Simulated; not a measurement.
**LiCuO₂: reading a single point**

```xyz
4
Lattice="2.9196 0.0000 0.0000 -1.4598 2.5285 0.0000 0.0000 -1.6856 4.8412" Properties=species:S:1:pos:R:3 pbc="T T T"
O     0.0000    0.0000    3.5089
O     1.4598    0.8428    1.3323
Li    0.0000    0.0000    0.0000
Cu    1.4598   -0.8428    2.4206
```

Single point with r2SCAN, no spin polarisation. Cutoff 500 eV, PAW datasets, 10×10×10 Γ-centred k mesh, gaussian filling (width 0.0584 eV).

(1) Metal or insulator?

(2) Where is the largest force?

(3) Describe some of the short contacts.

(4) What does the stress say?

(5) Is it stable against the elements?

Origin: a known structure type with other elements, at an estimated volume, so it need not be a known compound. Caveats: many states at the Fermi level without spin polarisation, so a magnetic state may lie lower; the Fermi level lies in a narrow band between gaps, which spin or distortion may split.

Answers

(1) It is a metal, with about 5.5 states/eV a cell as the mean within 0.25 eV of the Fermi level, mostly O p (54 %) and Cu d (43 %).

(2) The largest is on O1 (and as large on other atoms): 0.18 eV/Å, components (0.00, 0.00, -0.18). It makes 57° with the line to a nearest neighbour, Cu4 at 2.01 Å.

(3) O–Cu at 2.01 Å: least valence density 0.57 e/Å³ and ELF 0.21 there. O–Li at 2.15 Å: least valence density 0.11 e/Å³ and ELF 0.02 there. These are pseudo-fields; inside the PAW spheres they differ from the all-electron ones.

(4) The pressure is -4.6 GPa (compression positive), so with the atoms held at these fractions the cell would first shrink. The principal stresses -5.6, -4.2, -4.2 GPa differ, so its shape would change too.

(5) -1.10 eV an atom against the elements' usual phases (free molecules for gases, crystals otherwise, with no correction for O₂ or N₂), so it is bound against them; other compounds may still compete. Relaxing would lower it.

The run behind this (4 atoms in its input) took 55 s of wall time on one thread (processor not recorded). The program was a development build.
